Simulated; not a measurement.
## Structures of CaCl: which is lowest?

Plane-wave DFT with scalar-relativistic PAW potentials, cutoff 420 eV, Γ-centred meshes chosen by cell and gap, Gaussian smearing with energies taken to zero width. Every cell was relaxed (cell and atoms) in a run of its own, within the symmetry of its start. Functional: PBE.

Relaxed structures (starts from databases or built by putting these elements on another compound's sites):
A. P4/mmm, 2 atoms in the computed cell, a = 3.515 Å, c = 4.236 Å; sites (symmetry × multiplicity) Ca 4/mmm × 1, Cl 4/mmm × 1; start: built
B. P6_3mc, 4 atoms in the computed cell, a = 3.976 Å, c = 9.168 Å; sites (symmetry × multiplicity) Ca 3m. × 2, Cl 3m. × 2; start: built
C. P6_3/mmc, 4 atoms in the computed cell, a = 3.726 Å, c = 8.470 Å; sites (symmetry × multiplicity) Ca -3m. × 2, Cl -6m2 × 2; start: built

Problem. Rank them by energy. Could pressure change the order?

Solution.
```tsv
structure	group	E − E(lowest) (meV/atom)	V (Å³/atom)	gap on mesh (eV)
B	P6_3mc	0.0	31.38	0.00
C	P6_3/mmc	53	25.46	0.00
A	P4/mmm	290	26.17	0.00
```

B is lowest, 53 meV/atom under C. C is denser by 5.92 Å³/atom, so pressure favours it: ΔE/ΔV, with ΔE in eV and 1 eV/Å³ = 160.2 GPa, gives about 1.4 GPa for equal enthalpy if both cells were rigid, a rough figure since the two compress differently. Other structures may lie lower than all of these, and vibrations aren't counted.

Spin polarisation was left out, and a magnetic state may lie lower.

Cost: 3 timed runs behind this (PBE cell relaxation; inputs of 2 to 4 atoms) needed 48 s to 3.1 min of wall time each, on one thread of Arm Neoverse V1. Launch command: `dft run input.yaml --threads 1 --pin off --max-ram 2560MiB --backend cpu --events-out ev --progress --plain --runs-dir out`. The hosts were shared with other jobs. The program was a development build.
